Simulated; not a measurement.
Relaxing Sc3Ta

These are results of DFT PBE, scalar-relativistic, plane waves, PAW, not measurements. Cutoff 420 eV, Γ-centred k mesh, Gaussian smearing, no spin polarisation in the final step.

The start puts Sc3Ta on the A15 structure type (Pm-3n, No. 223), with Ta in place of Si, Sc in place of Cr, at a guessed volume.

```
Sc Ta
1.0
     5.36741    0.00000    0.00000
     0.00000    5.36741    0.00000
     0.00000    0.00000    5.36741
Sc Ta
6 2
Direct
  0.00000 0.50000 0.25000
  0.00000 0.50000 0.75000
  0.25000 0.00000 0.50000
  0.75000 0.00000 0.50000
  0.50000 0.75000 0.00000
  0.50000 0.25000 0.00000
  0.00000 0.00000 0.00000
  0.50000 0.50000 0.50000
```

Cell and atoms relax at zero pressure; the relaxation can't lower the symmetry of the start. After a coarse first stage the cell is made exact in the group found at 0.06 Å.

Energies over the elements count from the elements' standard structures at the same level, with no empirical corrections.

Problem. What does it relax into?

Solution. It keeps Pm-3n (No. 223). The result has the A15 structure. Conventional cell: a = 5.637 Å. Sc is coordinated by 2 Sc at 2.82 Å, 4 Ta at 3.15 Å and 8 Sc at 3.45 Å; around Ta lie 12 Sc at 3.15 Å.

```cif
data_structure
_symmetry_space_group_name_H-M 'Pm-3n'
_symmetry_Int_Tables_number 223
_cell_length_a 5.6365
_cell_length_b 5.6365
_cell_length_c 5.6365
_cell_angle_alpha 90.000
_cell_angle_beta 90.000
_cell_angle_gamma 90.000
_cell_volume 179.08
loop_
_atom_site_label
_atom_site_type_symbol
_atom_site_symmetry_multiplicity
_atom_site_Wyckoff_symbol
_atom_site_fract_x
_atom_site_fract_y
_atom_site_fract_z
_atom_site_occupancy
Sc1 Sc 6 c 0.00000 0.50000 0.25000 1
Ta1 Ta 2 a 0.00000 0.00000 0.00000 1
```

Problem. What are its volume, energy, density and gap?

Solution. The volume per atom is 22.38 Å³, the density is 5.86 g/cm³ and the energy over the elements is 0.35 eV/atom. The gap on the 8×8×8 mesh is 0 eV (a metal).

The final run used a 8×8×8 mesh on its 8-atom cell and 0.10 eV smearing. The k mesh leaves about 4 meV/atom of noise in metals. Spin–orbit coupling is left out. A later test with randomly moved atoms lowered the energy by 65 meV/atom on a coarse mesh, so it isn't stable against such moves and is likely a saddle point held by symmetry.

Cost: 5 runs of about 16 core-minutes in all, on Intel Xeon Platinum 8175M (Skylake/Cascade Lake) (shared hosts).